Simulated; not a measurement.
Crystal: CrF2.

```
Cr F
1.0
     2.67945    1.64417    3.78231
     2.67945   -1.64417    3.78231
     5.36418    0.00000    0.00000
Cr F
2 4
Direct
  0.00000 0.00000 0.00000
  0.50000 0.50000 0.50000
  0.14445 0.14445 0.54345
  0.64445 0.64445 0.04345
  0.35555 0.35555 0.95655
  0.85555 0.85555 0.45655
```

The cell comes from a database or a generator and needn't be the stable form of this composition.

The cell isn't the ideal one: another cell of the same crystal, with 6 atoms.

Program: an electronic-structure code. Alike in all runs: task single point; potentials or basis built-in PAW; cell another cell of the same crystal, with 6 atoms; k mesh 6 × 6 × 4; cutoff (eV) 420; smearing gaussian 0.05 eV. Hardware: 2 threads of Arm Neoverse V2 (shared host).

**Question.** Order these runs on this cell by their wall time, lowest first.
A. level PBE+U; spin collinear, ferrimagnetic start; U Cr d U = 2 eV
B. level PBEsol+U; spin collinear, ferrimagnetic start; U Cr d U = 7 eV
C. level PBEsol+U; spin collinear, antiferromagnetic start; U Cr d U = 2 eV

**Answer.** C (6.2 s), A (17 s), B (59 s).

Caveats: the magnetic or orbital state may not be the lowest.
